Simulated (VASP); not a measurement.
# CeO (Pm-3m) in VASP: further runs

The runs below take CeO through single point, with PBEsol+U.

Program: VASP 6.6.1. These are calculated values, not measurements. Logs are shortened: lines on timing, memory, paths and dates and some standing lists are left out, and cuts for length are marked.

## Step 1: The crystal as given

Symmetry: Pm-3m, No. 221, cubic system. The conventional cell has a = 2.888 Å, b = 2.888 Å, c = 2.888 Å, α = 90.00°, β = 90.00°, γ = 90.00°. Ce (site symmetry m-3m) is surrounded by 8 O at 2.50 Å. O (site symmetry m-3m) is surrounded by 8 Ce at 2.50 Å.

The cell comes from a database or a generator and needn't be the stable form of this composition.

## Step 2: Single point, PBEsol+U, collinear spin, antiferromagnetic start

INCAR reads:

```
SYSTEM = CeO
PREC = Accurate ; ENCUT = 520
EDIFF = 1E-6 ; ISMEAR = 0
SIGMA = 0.05 ; LREAL = .FALSE.
LASPH = .TRUE. ; NELM = 100
ALGO = Fast ; ISIF = 2
LWAVE = .FALSE. ; LCHARG = .FALSE.
ISPIN = 2 ; MAGMOM = 1 -1 0 0
LORBIT = 11 ; LMAXMIX = 6
LDAU = .TRUE. ; LDAUTYPE = 2
LDAUL = 3 -1 ; LDAUU = 2 0
LDAUJ = 0 0 ; LDAUPRINT = 1
GGA = PS ; NBANDS = 30
```

KPOINTS reads:

```
regular mesh
0
G
  6 6 6
  0 0 0
```

POSCAR reads:

```
CeO
1.0
    0.0000000000      2.8880971600      2.8880971600
    2.8880971600      0.0000000000      2.8880971600
    2.8880971600      2.8880971600      0.0000000000
Ce O
2 2
Direct
    0.0000000000      0.0000000000      0.0000000000
    0.5000000000      0.5000000000      0.5000000000
    0.2500000000      0.2500000000      0.2500000000
    0.7500000000      0.7500000000      0.7500000000
```

Potentials or basis: VASP PAW PBE potentials, release 64 (Ce, O).

The run is started by

```sh
cat potpaw_PBE.64/Ce/POTCAR potpaw_PBE.64/O/POTCAR > POTCAR
mpirun -np 1 vasp_std > vasp.out
```

OUTCAR:

```text
SYSTEM = CeO
   PREC = Accurate
   ENCUT = 520
   EDIFF = 1E-6
   ISMEAR = 0
   LREAL = .FALSE.
   LASPH = .TRUE.
   NELM = 100
   ISIF = 2
   ISPIN = 2
   LORBIT = 11
   GGA = PS

 ion  position               nearest neighbor table
   1  0.000  0.000  0.000-   4 2.50   4 2.50   4 2.50   3 2.50   4 2.50   3 2.50   3 2.50   3 2.50
                             2 2.89   2 2.89   2 2.89   2 2.89   2 2.89   2 2.89
   2  0.500  0.500  0.500-   3 2.50   3 2.50   3 2.50   3 2.50   4 2.50   4 2.50   4 2.50   4 2.50
                             1 2.89   1 2.89   1 2.89   1 2.89   1 2.89   1 2.89
   3  0.250  0.250  0.250-   1 2.50   1 2.50   1 2.50   1 2.50   2 2.50   2 2.50   2 2.50   2 2.50

   4  0.750  0.750  0.750-   2 2.50   2 2.50   2 2.50   1 2.50   2 2.50   1 2.50   1 2.50   1 2.50

  LATTYP: Found a face centered cubic cell.
 ALAT       =     5.7761943200

  Lattice vectors:

 A1 = (   0.0000000000,   2.8880971600,   2.8880971600)
 A2 = (   2.8880971600,   0.0000000000,   2.8880971600)
 A3 = (   2.8880971600,   2.8880971600,   0.0000000000)

Analysis of symmetry for initial positions (statically):
=====================================================================
 Subroutine PRICEL returns following result:

  LATTYP: Found a simple cubic cell.
 ALAT       =     2.8880971600
[... 12 lines left out ...]
 Subroutine GETGRP returns: Found 48 space group operations
 (whereof 48 operations were pure point group operations)
 out of a pool of 48 trial point group operations.

The static configuration has the point symmetry O_h .

Analysis of symmetry for dynamics (positions and initial velocities):
=====================================================================
 Subroutine PRICEL returns following result:

  LATTYP: Found a simple cubic cell.
 ALAT       =     2.8880971600
[... 12 lines left out ...]
 Subroutine GETGRP returns: Found 48 space group operations
 (whereof 48 operations were pure point group operations)
 out of a pool of 48 trial point group operations.

The dynamic configuration has the point symmetry O_h .

Analysis of structural, dynamic, and magnetic symmetry:
=====================================================================
 Subroutine PRICEL returns following result:

  LATTYP: Found a simple cubic cell.
 ALAT       =     2.8880971600
[... 12 lines left out ...]
 Subroutine GETGRP returns: Found 48 space group operations
 (whereof 48 operations were pure point group operations)
 out of a pool of 48 trial point group operations.

The overall configuration has the point symmetry O_h .

 Subroutine INISYM returns: Found 48 space group operations
 (whereof 48 operations are pure point group operations),
 and found     2 'primitive' translations

----------------------------------------------------------------------------------------

                                     Primitive cell

[... 177 lines left out ...]
 -0.0000 -0.0000 -0.0000  0.0000  0.0342  0.0000 -0.0128
  0.0000 -0.0000 -0.0000  0.0000  0.0000  0.0243 -0.0000
 -0.0000 -0.0000  0.0000  0.0000 -0.0128 -0.0000  0.0408

spin component  2

  0.1723 -0.0000  0.1100  0.0000 -0.0000  0.0000 -0.0000
 -0.0000  0.0432 -0.0000  0.0000 -0.0000 -0.0000 -0.0000
  0.1100 -0.0000  0.1155  0.0000 -0.0000 -0.0000  0.0000
  0.0000  0.0000  0.0000  0.2575  0.0000  0.0000  0.0000
 -0.0000 -0.0000 -0.0000  0.0000  0.1155  0.0000 -0.1100
  0.0000 -0.0000 -0.0000  0.0000  0.0000  0.0303  0.0000
 -0.0000 -0.0000  0.0000  0.0000 -0.1100  0.0000  0.1723

 occupancies and eigenvectors

  o =  0.0243  v = -0.0011  0.0000  0.0014 -0.0000 -0.0001  1.0000 -0.0001  0.0000  0.0000  0.0000  0.0000  0.0000  0.0000  0.0000      0.0000  0.0000  0.0000  0.0000  0.0000  0.0000  0.0000  0.0000  0.0000  0.0000  0.0000  0.0000  0.0000  0.0000
  o =  0.0243  v = -0.0142 -0.0000  0.0184  0.0000 -0.7904 -0.0001 -0.6122  0.0000  0.0000  0.0000  0.0000  0.0000  0.0000  0.0000      0.0000  0.0000  0.0000  0.0000  0.0000  0.0000  0.0000  0.0000  0.0000  0.0000  0.0000  0.0000  0.0000  0.0000
  o =  0.0243  v = -0.6122 -0.0000  0.7904  0.0000  0.0184 -0.0018  0.0142  0.0000  0.0000  0.0000  0.0000  0.0000  0.0000  0.0000      0.0000  0.0000  0.0000  0.0000  0.0000  0.0000  0.0000  0.0000  0.0000  0.0000  0.0000  0.0000  0.0000  0.0000
  o =  0.0303  v =  0.0000  0.0000  0.0000  0.0000  0.0000  0.0000  0.0000 -0.0209 -0.0000  0.0270  0.0000 -0.7901  0.0011 -0.6120      0.0000  0.0000  0.0000  0.0000  0.0000  0.0000  0.0000  0.0000  0.0000  0.0000  0.0000  0.0000  0.0000  0.0000
  o =  0.0303  v =  0.0000  0.0000  0.0000  0.0000  0.0000  0.0000  0.0000 -0.6120 -0.0000  0.7901  0.0000  0.0270  0.0022  0.0209      0.0000  0.0000  0.0000  0.0000  0.0000  0.0000  0.0000  0.0000  0.0000  0.0000  0.0000  0.0000  0.0000  0.0000
  o =  0.0303  v =  0.0000  0.0000  0.0000  0.0000  0.0000  0.0000  0.0000 -0.0014  0.0000  0.0018  0.0000 -0.0008 -1.0000 -0.0006      0.0000  0.0000  0.0000  0.0000  0.0000  0.0000  0.0000  0.0000  0.0000  0.0000  0.0000  0.0000  0.0000  0.0000
  o =  0.0415  v =  0.0000  1.0000  0.0000 -0.0000 -0.0000 -0.0000  0.0000  0.0000  0.0000  0.0000  0.0000  0.0000  0.0000  0.0000      0.0000  0.0000  0.0000  0.0000  0.0000  0.0000  0.0000  0.0000  0.0000  0.0000  0.0000  0.0000  0.0000  0.0000
  o =  0.0432  v =  0.0000  0.0000  0.0000  0.0000  0.0000  0.0000  0.0000  0.0000 -1.0000 -0.0000 -0.0000  0.0000 -0.0000  0.0000      0.0000  0.0000  0.0000  0.0000  0.0000  0.0000  0.0000  0.0000  0.0000  0.0000  0.0000  0.0000  0.0000  0.0000
  o =  0.0507  v = -0.0058 -0.0000 -0.0045 -0.0010 -0.6124 -0.0000  0.7905  0.0000  0.0000  0.0000  0.0000  0.0000  0.0000  0.0000      0.0000  0.0000  0.0000  0.0000  0.0000  0.0000  0.0000  0.0000  0.0000  0.0000  0.0000  0.0000  0.0000  0.0000
  o =  0.0507  v =  0.7905 -0.0000  0.6124 -0.0027 -0.0045 -0.0000  0.0058  0.0000  0.0000  0.0000  0.0000  0.0000  0.0000  0.0000      0.0000  0.0000  0.0000  0.0000  0.0000  0.0000  0.0000  0.0000  0.0000  0.0000  0.0000  0.0000  0.0000  0.0000
  o =  0.0507  v =  0.0022  0.0000  0.0017  1.0000 -0.0006  0.0000  0.0008  0.0000  0.0000  0.0000  0.0000  0.0000  0.0000  0.0000      0.0000  0.0000  0.0000  0.0000  0.0000  0.0000  0.0000  0.0000  0.0000  0.0000  0.0000  0.0000  0.0000  0.0000
  o =  0.2575  v =  0.0000  0.0000  0.0000  0.0000  0.0000  0.0000  0.0000  0.0058 -0.0000  0.0045  0.0029  0.6124  0.0000 -0.7905      0.0000  0.0000  0.0000  0.0000  0.0000  0.0000  0.0000  0.0000  0.0000  0.0000  0.0000  0.0000  0.0000  0.0000
  o =  0.2575  v =  0.0000  0.0000  0.0000  0.0000  0.0000  0.0000  0.0000 -0.7905  0.0000 -0.6123  0.0114  0.0045  0.0000 -0.0058      0.0000  0.0000  0.0000  0.0000  0.0000  0.0000  0.0000  0.0000  0.0000  0.0000  0.0000  0.0000  0.0000  0.0000
  o =  0.2575  v =  0.0000  0.0000  0.0000  0.0000  0.0000  0.0000  0.0000 -0.0090 -0.0000 -0.0069 -0.9999  0.0018 -0.0000 -0.0023      0.0000  0.0000  0.0000  0.0000  0.0000  0.0000  0.0000  0.0000  0.0000  0.0000  0.0000  0.0000  0.0000  0.0000

 number of electron      36.0000000 magnetization       0.0000000

 Free energy of the ion-electron system (eV)
  ---------------------------------------------------
  ext. energy  EPLUGINS =         0.00000000
  ---------------------------------------------------
  free energy    TOTEN  =       -29.92174718 eV

  energy without entropy =      -29.91580130  energy(sigma->0) =      -29.91877424

 E-fermi :  13.7233     XC(G=0): -13.4462

 val. band max:       13.6849893374   @ k =   0.5000   0.3333   0.0000
 cond. band min:      13.7388054886   @ k =   0.5000   0.3333   0.0000
 fundamental gap:      0.0538161512
 Fermi energy:        13.7232732141

 spin component 1

 k-point     1 :       0.0000    0.0000    0.0000
  band No.  band energies     occupation
      1     -22.7911      1.00000
      2     -20.4258      1.00000
      3      -6.8458      1.00000
      4      -6.4521      1.00000
      5      -5.8743      1.00000
      6      -5.8743      1.00000
[... 517 lines left out ...]
     29      15.2631      0.00000
     30      15.4580      0.00000
 Fermi energy:        13.7232732141

 spin component 2

 k-point     1 :       0.0000    0.0000    0.0000
  band No.  band energies     occupation
      1     -22.7911      1.00000
      2     -20.4258      1.00000
      3      -6.8458      1.00000
      4      -6.4521      1.00000
      5      -5.8743      1.00000
      6      -5.8743      1.00000
[... 517 lines left out ...]
     29      15.1958      0.00000
     30      15.2850      0.00000

------------------------ aborting loop because EDIFF is reached ----------------------------------------

  FORCE on cell =-STRESS in cart. coord.  units (eV):
  Direction    XX          YY          ZZ          XY          YZ          ZX
  --------------------------------------------------------------------------------------
  -------------------------------------------------------------------------------------
  Total       11.1615061     11.1615061     11.1615061      0.0000000      0.0000000     -0.0000000
  in kB      371.1658319    371.1658319    371.1658319      0.0000000      0.0000000     -0.0000000
  external PRESSURE =     371.1658319 kB  Pullay stress =       0.0000000 kB

 VOLUME and BASIS-vectors are now :
 -----------------------------------------------------------------------------
  energy-cutoff  :      520.00
  volume of cell :       48.18
      direct lattice vectors                 reciprocal lattice vectors
     0.000000000  2.888097160  2.888097160    -0.173124370  0.173124370  0.173124370
     2.888097160  0.000000000  2.888097160     0.173124370 -0.173124370  0.173124370
     2.888097160  2.888097160  0.000000000     0.173124370  0.173124370 -0.173124370

 POSITION                                       TOTAL-FORCE (eV/Angst)
 -----------------------------------------------------------------------------------
      0.00000      0.00000      0.00000        -0.000000     -0.000000     -0.000000
      2.88810      2.88810      2.88810         0.000000      0.000000      0.000000
      1.44405      1.44405      1.44405         0.000000      0.000000      0.000000
      4.33215      4.33215      4.33215        -0.000000     -0.000000     -0.000000
 -----------------------------------------------------------------------------------
    total drift:                                0.000000     -0.000000      0.000000

  FREE ENERGIE OF THE ION-ELECTRON SYSTEM (eV)
  ---------------------------------------------------
  free  energy   TOTEN  =       -29.9217471804 eV

  energy  without entropy=      -29.9158012987  energy(sigma->0) =      -29.91877424

 total charge

# of ion       s       p       d       f       tot
--------------------------------------------------
    1        2.017   5.679   1.447   1.160  10.302
    2        2.017   5.679   1.447   1.160  10.302
    3        1.562   3.453   0.000   0.000   5.015
    4        1.562   3.453   0.000   0.000   5.015
--------------------------------------------------
tot          7.158  18.263   2.893   2.319  30.634

 magnetization (x)

# of ion       s       p       d       f       tot
--------------------------------------------------
    1        0.002   0.010  -0.095   0.638   0.554
    2       -0.002  -0.010   0.095  -0.638  -0.554
    3        0.000   0.000   0.000   0.000   0.000
    4        0.000   0.000   0.000   0.000   0.000
--------------------------------------------------
tot          0.000   0.000  -0.000   0.000   0.000
```

It took 2.4 min on 1 thread of AMD EPYC 9R45 (Zen 5), shared host; peak memory 0.19 GiB.

Results:

```
Free energy                                           : -29.9217 eV
Pressure                                              : 37.1 GPa
Band gap on the k mesh                                : none (metal or under the smearing width)
Net moment                                            : 0.00 μB per cell
Site moments                                          : Ce +0.55, -0.55; O +0.00 μB
Valence electrons inside the program's atomic spheres : Ce 10.30; O 5.01
```

Eigenvalues of the final occupation matrices:
```tsv
site	spin	trace	eigenvalues
site 1 f	1	0.91	0.03 0.03 0.03 0.04 0.26 0.26 0.26
site 1 f	2	0.27	0.02 0.02 0.02 0.04 0.05 0.05 0.05
site 2 f	1	0.27	0.02 0.02 0.02 0.04 0.05 0.05 0.05
site 2 f	2	0.91	0.03 0.03 0.03 0.04 0.26 0.26 0.26
```

Caveat: the magnetic or orbital state may not be the lowest; the pressure on the cell as given is tens of GPa; the PAW data sets were made with another functional, which shifts forces and pressure a little; spin-orbit coupling is left out, which moves the levels of the heavy elements.

## Step 3: Single point, PBEsol+U, collinear spin, zero start

This run uses another cell than the first one: it holds 2 atoms, not 4.

INCAR reads:

```
SYSTEM = CeO
PREC = Accurate
ENCUT = 520
EDIFF = 1E-6
ISMEAR = 0
SIGMA = 0.05
LREAL = .False.
LASPH = .True.
NELM = 100
ALGO = Normal
ISIF = 2
LWAVE = .False.
LCHARG = .True.
ISPIN = 2
MAGMOM = 0 0
LORBIT = 11
LMAXMIX = 6
LDAU = .True.
LDAUTYPE = 2
LDAUL = 3 -1
LDAUU = 2 0
LDAUJ = 0 0
LDAUPRINT = 1
GGA = PS
LELF = .True.
LVHAR = .True.
NBANDS = 20
```

KPOINTS reads:

```
Automatic mesh
0
Gamma
  7 7 7
  0 0 0
```

POSCAR reads:

```
CeO
1.0
    2.8880971600      0.0000000000      0.0000000000
    0.0000000000      2.8880971600      0.0000000000
    0.0000000000      0.0000000000      2.8880971600
Ce O
1 1
Direct
    0.0000000000      0.0000000000      0.0000000000
    0.5000000000      0.5000000000      0.5000000000
```

Potentials or basis: VASP PAW PBE potentials, release 64 (Ce, O).

The run is started by

```sh
cat potpaw_PBE.64/Ce/POTCAR potpaw_PBE.64/O/POTCAR > POTCAR
mpirun -np 1 vasp_std > vasp.out
```

OUTCAR:

```text
SYSTEM = CeO
   PREC = Accurate
   ENCUT = 520
   EDIFF = 1E-6
   ISMEAR = 0
   LREAL = .False.
   LASPH = .True.
   NELM = 100
   ISIF = 2
   ISPIN = 2
   LORBIT = 11
   GGA = PS

 ion  position               nearest neighbor table
   1  0.000  0.000  0.000-   2 2.50   2 2.50   2 2.50   2 2.50   2 2.50   2 2.50   2 2.50   2 2.50

   2  0.500  0.500  0.500-   1 2.50   1 2.50   1 2.50   1 2.50   1 2.50   1 2.50   1 2.50   1 2.50

  LATTYP: Found a simple cubic cell.
 ALAT       =     2.8880971600

  Lattice vectors:

 A1 = (   2.8880971600,   0.0000000000,   0.0000000000)
 A2 = (   0.0000000000,   2.8880971600,   0.0000000000)
 A3 = (   0.0000000000,   0.0000000000,   2.8880971600)

Analysis of symmetry for initial positions (statically):
=====================================================================
 Subroutine PRICEL returns:
 Original cell was already a primitive cell.

[... 712 lines left out ...]
      3      -3.2724      1.00000
      4      -3.2724      1.00000
      5      -3.2724      1.00000
      6       9.0944      1.00000
[... 449 lines left out ...]
     19      25.1389      0.00000
     20      25.1389      0.00000

------------------------ aborting loop because EDIFF is reached ----------------------------------------

  FORCE on cell =-STRESS in cart. coord.  units (eV):
  Direction    XX          YY          ZZ          XY          YZ          ZX
  --------------------------------------------------------------------------------------
  -------------------------------------------------------------------------------------
  Total        5.2549566      5.2549566      5.2549566     -0.0000000     -0.0000000      0.0000000
  in kB      349.4976986    349.4976986    349.4976986     -0.0000000     -0.0000000      0.0000000
  external PRESSURE =     349.4976986 kB  Pullay stress =       0.0000000 kB

 VOLUME and BASIS-vectors are now :
 -----------------------------------------------------------------------------
  energy-cutoff  :      520.00
  volume of cell :       24.09
      direct lattice vectors                 reciprocal lattice vectors
     2.888097160  0.000000000  0.000000000     0.346248739  0.000000000  0.000000000
     0.000000000  2.888097160  0.000000000     0.000000000  0.346248739  0.000000000
     0.000000000  0.000000000  2.888097160     0.000000000  0.000000000  0.346248739

 POSITION                                       TOTAL-FORCE (eV/Angst)
 -----------------------------------------------------------------------------------
      0.00000      0.00000      0.00000         0.000000      0.000000      0.000000
      1.44405      1.44405      1.44405         0.000000      0.000000      0.000000
 -----------------------------------------------------------------------------------
    total drift:                                0.000000      0.000000     -0.000000

  FREE ENERGIE OF THE ION-ELECTRON SYSTEM (eV)
  ---------------------------------------------------
  free  energy   TOTEN  =       -14.9400764466 eV

  energy  without entropy=      -14.9337202220  energy(sigma->0) =      -14.93689833

 total charge

# of ion       s       p       d       f       tot
--------------------------------------------------
    1        2.013   5.677   1.465   1.129  10.285
    2        1.563   3.449   0.000   0.000   5.012
--------------------------------------------------
tot          3.576   9.126   1.465   1.129  15.297

 magnetization (x)

# of ion       s       p       d       f       tot
--------------------------------------------------
    1       -0.000  -0.000  -0.000  -0.001  -0.001
    2       -0.000  -0.000   0.000   0.000  -0.000
--------------------------------------------------
tot         -0.000  -0.000  -0.000  -0.001  -0.001
```

OSZICAR:

```text
N       E                     dE             d eps       ncg     rms          rms(c)
DAV:   1     0.135616145647E+03    0.13562E+03   -0.80756E+03  1768   0.128E+03
DAV:   2    -0.343520539161E+01   -0.13905E+03   -0.11298E+03  1700   0.224E+02
DAV:   3    -0.159489465933E+02   -0.12514E+02   -0.11957E+02  1800   0.805E+01
DAV:   4    -0.163359341352E+02   -0.38699E+00   -0.38294E+00  2372   0.113E+01
DAV:   5    -0.163497457890E+02   -0.13812E-01   -0.13795E-01  2284   0.161E+00    0.253E+01
DAV:   6    -0.155152868453E+02    0.83446E+00   -0.14379E+01  2204   0.238E+01    0.114E+01
DAV:   7    -0.150030591986E+02    0.51223E+00   -0.34236E+00  2320   0.184E+01    0.114E+01
DAV:   8    -0.149872721189E+02    0.15787E-01   -0.11494E+00  2236   0.659E+00    0.279E+00
DAV:   9    -0.149435509782E+02    0.43721E-01   -0.15435E-01  2208   0.243E+00    0.844E-01
DAV:  10    -0.149408573552E+02    0.26936E-02   -0.97631E-03  2608   0.560E-01    0.344E-01
DAV:  11    -0.149413865916E+02   -0.52924E-03   -0.34526E-03  1980   0.350E-01    0.370E-01
DAV:  12    -0.149401117877E+02    0.12748E-02   -0.20124E-03  2404   0.206E-01    0.614E-02
DAV:  13    -0.149400899313E+02    0.21856E-04   -0.18228E-04  1984   0.882E-02    0.571E-02
DAV:  14    -0.149401161153E+02   -0.26184E-04   -0.10154E-04  2472   0.458E-02    0.851E-02
DAV:  15    -0.149400783721E+02    0.37743E-04   -0.47931E-05  1868   0.319E-02    0.152E-02
DAV:  16    -0.149400770650E+02    0.13071E-05   -0.67713E-06  1548   0.162E-02    0.110E-02
DAV:  17    -0.149400764466E+02    0.61843E-06   -0.93817E-07   864   0.539E-03
   1 F= -.14940076E+02 E0= -.14936898E+02  d E =-.635622E-02  mag=     0.0000
```

Run time: 19 s. Hardware: 1 thread of Intel Xeon Platinum 8488C (Sapphire Rapids), shared host; peak memory 0.17 GiB.

Results:

- Free energy: -14.9401 eV
- Pressure: 34.9 GPa
- Band gap on the k mesh: none (metal or under the smearing width)
- Net moment: 0.00 μB per cell
- Valence electrons inside the program's atomic spheres: Ce 10.29; O 5.01

Levels at points of the mesh, in eV from the Fermi level:
Spin up:
| k point | band 5 | band 6 | band 7 | band 8 | band 9 | band 10 | band 11 | band 12 | band 13 | band 14 |
| --- | --- | --- | --- | --- | --- | --- | --- | --- | --- | --- |
| (0.00, 0.00, 0.00) | -17.00 | -4.63 | -4.63 | -4.63 | -3.45 | -3.45 | 0.39 | 0.39 | 0.39 | 1.04 |
Spin down:
```
           k point  band 7  band 8  band 9  band 10  band 11  band 12
(0.00, 0.00, 0.00)   -4.63   -4.63   -3.45    -3.45     0.39     0.39
```

Eigenvalues of the final occupation matrices:
```tsv
site	spin	trace	eigenvalues
site 1 f	1	0.57	0.04 0.05 0.05 0.05 0.13 0.13 0.13
site 1 f	2	0.57	0.04 0.05 0.05 0.05 0.13 0.13 0.13
```

Caveat: the magnetic or orbital state may not be the lowest; the pressure on the cell as given is tens of GPa; the PAW data sets were made with another functional, which shifts forces and pressure a little; spin-orbit coupling is left out, which moves the levels of the heavy elements.

(Part 1 of 2 ends here.)
